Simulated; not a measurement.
# Mg3CdS4 (P-4m2) at 3 levels of theory

One geometry, relaxed with PBE; plane waves with PAW potentials, scalar-relativistic. No spin polarisation. Gaps are the least over mesh and band path; pressure is positive in compression.

```cif
data_structure
_symmetry_space_group_name_H-M 'P 1'
_symmetry_Int_Tables_number 1
_cell_length_a 4.0769
_cell_length_b 4.0769
_cell_length_c 11.4600
_cell_angle_alpha 90.000
_cell_angle_beta 90.000
_cell_angle_gamma 90.000
_cell_volume 190.48
loop_
_atom_site_label
_atom_site_type_symbol
_atom_site_fract_x
_atom_site_fract_y
_atom_site_fract_z
_atom_site_occupancy
Mg1 Mg 0.00000 0.00000 0.74442 1
Mg2 Mg 0.00000 0.00000 0.25558 1
Mg3 Mg 0.50000 0.50000 0.50000 1
Cd1 Cd 0.50000 0.50000 0.00000 1
S1 S 0.50000 0.00000 0.13453 1
S2 S 0.00000 0.50000 0.37780 1
S3 S 0.50000 0.00000 0.62220 1
S4 S 0.00000 0.50000 0.86547 1
```

```json
{"level": "PBE", "cutoff (eV)": "420", "k mesh": "6×6×2", "gap (eV)": "2.53", "pressure (GPa)": "0.0"}
```

What comes out on the same cell with r2SCAN, LDA?

```csv
level,cutoff (eV),k mesh,gap (eV),pressure (GPa)
r2SCAN,500,6×6×2,3.09,-1.2
LDA,420,6×6×2,2.27,-3.5
```

The cell was found from a structure generator's guess, not taken from experiment.

Wall-clock times with 8 atoms in the input, where recorded: PBE cell relaxation, 26 s; PBE single point, 1.7 min; LDA single point, 1.8 min; r2SCAN single point, 2.1 min. They ran on one thread of Intel Xeon 6975P-C (Granite Rapids). The times give a sense of scale, and aren't a controlled comparison. The hosts were shared with other jobs. The program was a development build.
